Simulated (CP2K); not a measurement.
# AlCl (Fm-3m) in CP2K: notebook

The runs below take AlCl through single point, with PBE.

Everything below comes from runs of CP2K 2026.2. Logs are shortened: lines on timing, memory, paths and dates and some standing lists are left out, and cuts for length are marked.

### 1 The structure

The structure is cubic, space group Fm-3m (No. 225). Conventional cell: a = 5.697 Å, b = 5.697 Å, c = 5.697 Å, α = 90.00°, β = 90.00°, γ = 90.00°. Al (site symmetry m-3m) is surrounded by 6 Cl at 2.85 Å. Cl (site symmetry m-3m) is surrounded by 6 Al at 2.85 Å.

The cell was built by a generator and needn't be a form met in nature.

### 2 Single point, PBE

alcl_scf.inp reads:

```
&GLOBAL
  PROJECT alcl_scf
  RUN_TYPE ENERGY_FORCE
  PRINT_LEVEL LOW
&END GLOBAL
&FORCE_EVAL
  METHOD QS
  STRESS_TENSOR ANALYTICAL
  &DFT
    BASIS_SET_FILE_NAME BASIS_MOLOPT
    POTENTIAL_FILE_NAME GTH_POTENTIALS
    &MGRID
      CUTOFF 450
      REL_CUTOFF 60
      NGRIDS 4
    &END MGRID
    &QS
      METHOD GPW
      EPS_DEFAULT 1.0E-9
    &END QS
    &KPOINTS
      SCHEME MONKHORST-PACK 8 8 8
      GAMMA_CENTERED T
      SYMMETRY T
      SYMMETRY_BACKEND SPGLIB
    &END KPOINTS
    &SCF
      SCF_GUESS ATOMIC
      EPS_SCF 1.0E-6
      MAX_SCF 100
      ADDED_MOS 3
      CHOLESKY OFF
      EPS_EIGVAL 1.0E-7
      &DIAGONALIZATION ON
        ALGORITHM STANDARD
      &END DIAGONALIZATION
      &MIXING ON
        METHOD BROYDEN_MIXING
        ALPHA 0.4
        BETA 1.5
        NBUFFER 8
      &END MIXING
      &SMEAR ON
        METHOD FERMI_DIRAC
        ELECTRONIC_TEMPERATURE 580.23
      &END SMEAR
    &END SCF
    &XC
      &XC_FUNCTIONAL PBE
      &END XC_FUNCTIONAL
    &END XC
    &PRINT
      &KPOINTS ON
      &END KPOINTS
      &MULLIKEN ON
      &END MULLIKEN
      &MO ON
        ENERGIES T
        OCCUPATION_NUMBERS T
        &EACH
          QS_SCF 0
        &END EACH
        ADD_LAST NUMERIC
      &END MO
      &LOWDIN ON
      &END LOWDIN
      &HIRSHFELD ON
        SHAPE_FUNCTION DENSITY
      &END HIRSHFELD
    &END PRINT
  &END DFT
  &SUBSYS
    &CELL
      A 4.0285779118 0.0000000000 0.0000000000
      B 2.0142889559 3.4888508128 0.0000000000
      C 2.0142889559 1.1629502709 3.2893200910
      PERIODIC XYZ
    &END CELL
    &COORD
      Al  4.0285779118 2.3259005418 1.6446600455
      Cl  0.0000000000 0.0000000000 0.0000000000
    &END COORD
    &KIND Al
      BASIS_SET SZV-MOLOPT-SR-GTH-q3
      POTENTIAL GTH-PBE-q3
    &END KIND
    &KIND Cl
      BASIS_SET SZV-MOLOPT-SR-GTH-q7
      POTENTIAL GTH-PBE-q7
    &END KIND
    &PRINT
      &ATOMIC_COORDINATES ON
      &END ATOMIC_COORDINATES
      &CELL ON
      &END CELL
    &END PRINT
  &END SUBSYS
  &PRINT
    &FORCES ON
    &END FORCES
    &STRESS_TENSOR ON
    &END STRESS_TENSOR
  &END PRINT
&END FORCE_EVAL
```

Potentials or basis: GTH_POTENTIALS Al GTH-PBE-q3, Cl GTH-PBE-q7; SZV-MOLOPT-SR-GTH basis.

On the command line:

```console
> OMP_NUM_THREADS=1 cp2k.psmp -i alcl_scf.inp -o alcl_scf.out
```

alcl_scf.out:

```text

 CP2K| version string:                                       CP2K version 2026.2
 CP2K| Input file name                                              alcl_scf.inp

 GLOBAL| Force Environment number                                              1
 GLOBAL| Basis set file name                                        BASIS_MOLOPT
 GLOBAL| Potential file name                                      GTH_POTENTIALS
 GLOBAL| MM Potential file name                                     MM_POTENTIAL
 GLOBAL| Coordinate file name                                      __STD_INPUT__
 GLOBAL| Method name                                                        CP2K
 GLOBAL| Project name                                                   alcl_scf
 GLOBAL| Run type                                                   ENERGY_FORCE
 GLOBAL| FFT library                                                       FFTW3
[... 6 lines left out ...]
 GLOBAL| Total number of message passing processes                             1
 GLOBAL| Number of threads for this process                                    1
 GLOBAL| CPU model name                                                  UNKNOWN

 CELL| Volume [angstrom^3]:                                            46.231747
 CELL| Vector a [angstrom]:       4.029     0.000     0.000   |a| =     4.028578
 CELL| Vector b [angstrom]:       2.014     3.489     0.000   |b| =     4.028578
 CELL| Vector c [angstrom]:       2.014     1.163     3.289   |c| =     4.028578
 CELL| Angle (b,c), alpha [degree]:                                    60.000000
 CELL| Angle (a,c), beta  [degree]:                                    60.000000
 CELL| Angle (a,b), gamma [degree]:                                    60.000000
 CELL| Numerically orthorhombic:                                              NO
 CELL| Periodicity                                                           XYZ

 CELL_REF| Volume [angstrom^3]:                                        46.231747
 CELL_REF| Vector a [angstrom     4.029     0.000     0.000   |a| =     4.028578
 CELL_REF| Vector b [angstrom     2.014     3.489     0.000   |b| =     4.028578
 CELL_REF| Vector c [angstrom     2.014     1.163     3.289   |c| =     4.028578
 CELL_REF| Angle (b,c), alpha [degree]:                                60.000000
 CELL_REF| Angle (a,c), beta  [degree]:                                60.000000
 CELL_REF| Angle (a,b), gamma [degree]:                                60.000000
 CELL_REF| Numerically orthorhombic:                                          NO
 CELL_REF| Periodicity                                                       XYZ
[... 12 lines left out ...]
                             - Atoms:                                          2
                             - Shell sets:                                     2
                             - Shells:                                         4
                             - Primitive Cartesian functions:                  8
                             - Cartesian basis functions:                      8
                             - Spherical basis functions:                      8

  Maximum angular momentum of- Orbital basis functions:                        1
                             - Local part of the GTH pseudopotential:          0
                             - Non-local part of the GTH pseudopotential:      2

 MODULE QUICKSTEP: ATOMIC COORDINATES IN ANGSTROM

   Atom Kind Element         X             Y             Z       Z(eff)     Mass
      1    1 Al   13      4.028578      2.325901      1.644660   3.0000  26.9815
      2    2 Cl   17      0.000000      0.000000      0.000000   7.0000  35.4530

 SCF PARAMETERS         Density guess:                                    ATOMIC
                        --------------------------------------------------------
                        max_scf:                                             100
[... 7 lines left out ...]
                        --------------------------------------------------------
                        level_shift [a.u.]:                             0.000000
                        added MOs                                         3    0
                        --------------------------------------------------------
                        Mixing method:                            BROYDEN_MIXING
[... 11 lines left out ...]
 *******************************************************************************
 BRILLOUIN| K-point scheme                                        Monkhorst-Pack
 BRILLOUIN| K-Point grid                                             8    8    8
 BRILLOUIN| Gamma-centered k-point mesh                                     ON
 BRILLOUIN| K-point symmetry accuracy                               0.100000E-05
 BRILLOUIN| K-Point point group symmetrization                                ON
 BRILLOUIN| Symmetry backend                                             SPGLIB
 BRILLOUIN| Symmetry reduction method                                    SPGLIB
 BRILLOUIN| Wavefunction type                                            COMPLEX
 BRILLOUIN| List of Kpoints [2 Pi/Bohr]                                       29
 BRILLOUIN| Number           Weight            X              Y              Z
 BRILLOUIN|     1           0.01562       -0.37500       -0.37500       -0.37500
 BRILLOUIN|     2           0.04688       -0.37500       -0.37500       -0.25000
 BRILLOUIN|     3           0.04688       -0.37500       -0.37500       -0.12500
 BRILLOUIN|     4           0.01172       -0.37500       -0.37500        0.00000
 BRILLOUIN|     5           0.04688       -0.37500       -0.37500        0.12500
 BRILLOUIN|     6           0.02344       -0.37500       -0.37500        0.25000
[... 21 lines left out ...]
 BRILLOUIN|    28           0.00781        0.00000        0.00000        0.50000
 BRILLOUIN|    29           0.00586        0.00000        0.50000        0.50000
 *******************************************************************************

 Extrapolation method: initial_guess

 Number of electrons:                                                         10
 Number of occupied orbitals:                                                  5
 Number of molecular orbitals:                                                 8

 Number of orbital functions:                                                  8
 Number of independent orbital functions:                                      8

 SCF WAVEFUNCTION OPTIMIZATION

  Step     Update method      Time    Convergence         Total energy    Change
  ------------------------------------------------------------------------------
     1 NoMix/Diag. 0.40E+00    0.2     0.25421493       -16.9738781267 -1.70E+01
     2 Broy./Diag. 0.40E+00    0.3     0.02377729       -16.6204176836  3.53E-01
     3 Broy./Diag. 0.40E+00    0.2     0.07965494       -16.8757715887 -2.55E-01
     4 Broy./Diag. 0.40E+00    0.3     0.01441559       -17.0219343429 -1.46E-01
     5 Broy./Diag. 0.40E+00    0.3     0.01341145       -16.9977839964  2.42E-02
     6 Broy./Diag. 0.40E+00    0.3     0.00441033       -17.0079262090 -1.01E-02
     7 Broy./Diag. 0.40E+00    0.3     0.00253625       -16.9965078651  1.14E-02
     8 Broy./Diag. 0.40E+00    0.3     0.00047214       -17.0014207074 -4.91E-03
     9 Broy./Diag. 0.40E+00    0.3     0.00044551       -17.0009318735  4.89E-04
    10 Broy./Diag. 0.40E+00    0.3     0.00006412       -17.0019840548 -1.05E-03
    11 Broy./Diag. 0.40E+00    0.3     0.00003089       -17.0018752012  1.09E-04
    12 Broy./Diag. 0.40E+00    0.3     0.00000201       -17.0019237119 -4.85E-05
    13 Broy./Diag. 0.40E+00    0.3     0.00000015       -17.0019163506  7.36E-06

  *** SCF run converged in    13 steps ***

  Electronic density on regular grids:         -9.9999999868        0.0000000132
  Core density on regular grids:                9.9999999864       -0.0000000136
  Total charge density on r-space grids:       -0.0000000004
  Total charge density g-space grids:          -0.0000000004

  Overlap energy of the core charge distribution:               0.00000000000000
  Self energy of the core charge distribution:                -39.35566363284349
  Core Hamiltonian energy:                                      9.36064918136190
  Hartree energy:                                              16.72228984541152
  Exchange-correlation energy:                                 -3.72916318443809
  Electronic entropic energy:                                  -0.00002855990012
  Fermi energy:                                                 0.21184027999093

  Total energy:                                               -17.00191635057243
  Total energy (extrapolated to T->0):                        -17.00190207062237

 MO| EIGENVALUES AND OCCUPATION NUMBERS FOR K POINT 1
 MO|
 MO|  Index      Eigenvalue [a.u.]        Eigenvalue [eV]             Occupation
 MO|      1              -0.421439             -11.467945               2.000000
 MO|      2              -0.085472              -2.325809               2.000000
 MO|      3               0.024701               0.672151               2.000000
 MO|      4               0.024701               0.672151               2.000000
 MO|      5               0.171788               4.674590               2.000000
 MO|      6               0.255923               6.964008               0.000000
 MO|      7               0.313010               8.517428               0.000000
 MO|      8               0.313010               8.517428               0.000000
 MO| Sum:                                                              10.000000
 MO| E(Fermi):            0.211840 a.u.          5.764467 eV
[... 175 lines left out ...]
 MO| EIGENVALUES AND OCCUPATION NUMBERS FOR K POINT 14
 MO|
 MO|  Index      Eigenvalue [a.u.]        Eigenvalue [eV]             Occupation
 MO|      1              -0.418035             -11.375313               2.000000
 MO|      2              -0.074384              -2.024085               2.000000
 MO|      3              -0.010010              -0.272386               2.000000
 MO|      4               0.013480               0.366798               2.000000
 MO|      5               0.162011               4.408544               2.000000
 MO|      6               0.259901               7.072269               0.000000
 MO|      7               0.322028               8.762821               0.000000
 MO|      8               0.348286               9.477352               0.000000
 MO| Sum:                                                              10.000000
 MO| E(Fermi):            0.211840 a.u.          5.764467 eV

 [... the levels of further k-points ...]

 !-----------------------------------------------------------------------------!
                     Mulliken Population Analysis

 #  Atom  Element  Kind  Atomic population                           Net charge
       1     Al       1          2.715561                              0.284439
       2     Cl       2          7.284439                             -0.284439
 # Total charge                             10.000000                 -0.000000

 !-----------------------------------------------------------------------------!

 !-----------------------------------------------------------------------------!
                           Hirshfeld Charges

  #Atom  Element  Kind  Ref Charge     Population                    Net charge
      1       Al     1       3.000          2.890                         0.110
      2       Cl     2       7.000          7.110                        -0.110

  Total Charge                                                           -0.000
 !-----------------------------------------------------------------------------!

 LOWDIN POPULATION ANALYSIS

 #  Atom  Element  Kind  Atomic population                           Net charge
       1     Al       1          2.897620                              0.102380
       2     Cl       2          7.102380                             -0.102380
 # Total charge                             10.000000                  0.000000

 ENERGY| Total FORCE_EVAL ( QS ) energy [hartree]            -17.001915331668382

 FORCES| Atomic forces [hartree/bohr]
 FORCES|   Atom     x               y               z               |f|
 FORCES|      1  4.74922261E-14 -2.05613998E-12  8.89295409E-14   2.05861011E-12
 FORCES|      2 -5.25191123E-14  2.03548456E-12 -8.63623755E-14   2.03799266E-12
 FORCES| Sum    -5.02688622E-15 -2.06554191E-14  2.56716541E-15
 FORCES| Total atomic force                                       2.14127593E-14

 STRESS| Analytical stress tensor [bar]
 STRESS|                        x                   y                   z
 STRESS|      x        1.22690980764E+05  -2.83310285862E-03  -2.00365611804E-03
 STRESS|      y       -2.83310285862E-03   1.22690984049E+05  -1.16111133090E-03
 STRESS|      z       -2.00365611804E-03  -1.16111133090E-03   1.22690984857E+05
 STRESS| 1/3 Trace                                             1.22690983224E+05
 STRESS| Determinant                                           1.84687686237E+15

 STRESS| Eigenvectors and eigenvalues of the analytical stress tensor [bar]
 STRESS|                        1                   2                   3
 STRESS| Eigenvalues   1.22690978313E+05   1.22690985673E+05   1.22690985685E+05
 STRESS|      x           0.816841254344     -0.512426959260     -0.264932022649
 STRESS|      y           0.470630820781      0.326399459719      0.819737777113
 STRESS|      z           0.333582067462      0.794280809361     -0.507780464521
```

Wall time 4.1 s (1 thread of Arm Neoverse V2, shared host); peak memory 0.23 GiB.

What came out:

```
Free energy            : -462.6456 eV
Pressure               : 12.3 GPa
Band gap on the k mesh : 0.14 eV, direct
Mulliken charges       : Al +0.28; Cl -0.28 e
Hirshfeld charges      : Al +0.11; Cl -0.11 e
```

Caveat: a minimal basis gives rough bond lengths, pressures and levels; Mulliken charges move with the basis; the basis of atomic orbitals isn't converged, which shifts pressures, moduli and gaps.

### 3 Single point, PBE

Changes to alcl_scf.inp since step 2:

```diff
@@ -30,3 +30,3 @@
       MAX_SCF 100
-      ADDED_MOS 3
+      ADDED_MOS 10
       CHOLESKY OFF
@@ -83,3 +83,3 @@
     &KIND Al
-      BASIS_SET SZV-MOLOPT-SR-GTH-q3
+      BASIS_SET DZVP-MOLOPT-SR-GTH-q3
       POTENTIAL GTH-PBE-q3
@@ -87,3 +87,3 @@
     &KIND Cl
-      BASIS_SET SZV-MOLOPT-SR-GTH-q7
+      BASIS_SET DZVP-MOLOPT-SR-GTH-q7
       POTENTIAL GTH-PBE-q7
```

Potentials or basis: GTH_POTENTIALS Al GTH-PBE-q3, Cl GTH-PBE-q7; DZVP-MOLOPT-SR-GTH basis.

On the command line:

```console
> OMP_NUM_THREADS=1 cp2k.psmp -i alcl_scf.inp -o alcl_scf.out
```

Run time: 7.2 s. Hardware: 1 thread of Arm Neoverse V2, shared host; peak memory 0.25 GiB.

The run converged. Its results:

- Free energy: -464.0584 eV
- Pressure: 5.7 GPa
- Band gap on the k mesh: 0.51 eV, direct
- Mulliken charges: Al +0.33; Cl -0.33 e
- Hirshfeld charges: Al +0.12; Cl -0.12 e

Levels at points of the mesh, in eV from the valence-band top:
| k point | band 3 | band 4 | band 5 | band 6 | band 7 | band 8 |
| --- | --- | --- | --- | --- | --- | --- |
| (0.00, 0.00, 0.00) | -4.74 | -4.74 | -4.08 | 5.49 | 5.49 | 5.49 |
| (0.00, 0.00, 0.50) | -4.92 | -4.92 | 0.00 | 0.51 | 2.37 | 2.37 |
| (0.00, 0.50, 0.50) | -5.57 | -5.57 | -3.39 | 4.06 | 4.58 | 5.13 |

Caveat: Mulliken charges move with the basis; the basis of atomic orbitals isn't converged, which shifts pressures, moduli and gaps. A k mesh can miss the band edges.

[end of part 1 of 2]
